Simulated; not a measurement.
The system is ZrAs.

```
CELL_PARAMETERS angstrom
3.10380 0.00000 0.00000
-1.55190 2.68797 0.00000
0.00000 0.00000 5.40108
ATOMIC_POSITIONS crystal
Zr 0.00000 0.00000 0.00000
As 0.00000 0.00000 0.50000
```

The cell was built by a generator and needn't be a form met in nature.

- Program: an electronic-structure code
- Task: relaxation of cell and atoms
- Functional: PBEsol0
- Potentials or basis: built-in PAW
- Cutoff: 420 eV (not typed: the program's choice for these potentials)
- k mesh: 5 × 5 × 3
- Occupations: fermi-dirac, width 0.05 eV
- Spin: no spin polarisation

At the start: volume 22.53 Å³/atom.

Where does the relaxation end?

It ends after 6 steps and the volume is 22.52 Å³/atom (-0.1 %); space group P6/mmm (No. 191, to 0.05 Å).

Step by step:
```tsv
step	energy change (eV)	largest force (eV/Å)	volume (Å³)
1	0.0000	0.0000	45.06
2	-0.0169	0.0000	45.04
3	-0.0252	0.0000	45.06
4	-0.0273	0.0000	45.00
5	-0.0273	0.0000	45.03
6	-0.0274	0.0000	45.03
```

Final structure:
```
CELL_PARAMETERS angstrom
3.14405 0.00000 0.00000
-1.57202 2.72283 0.00000
0.00000 0.00000 5.26010
ATOMIC_POSITIONS crystal
Zr 0.00000 0.00000 0.00000
As 0.00000 0.00000 0.50000
```

Caveat: the k mesh is coarse (spacing up to 0.47 Å⁻¹), so the values aren't converged, least of all with exact exchange; the plane-wave basis is chosen anew once the cell has moved, so the energies of steps on either side of that aren't comparable; the PAW data sets come from PBE, with cores solved anew for the run's functional, which leaves a small shift of forces and pressure.

Run time: a run of the PBEsol0 cell relaxation behind this (2 atoms in its input) took 2 min of wall time on 2 threads of Arm Neoverse N1, with a peak memory of 0.84 GiB. Launch command: `dft run input.yaml --threads 2 --pin off --max-ram 5632MiB --backend cpu --events-out ev --progress --plain --runs-dir out`. The host was shared with other jobs. The program was a development build.
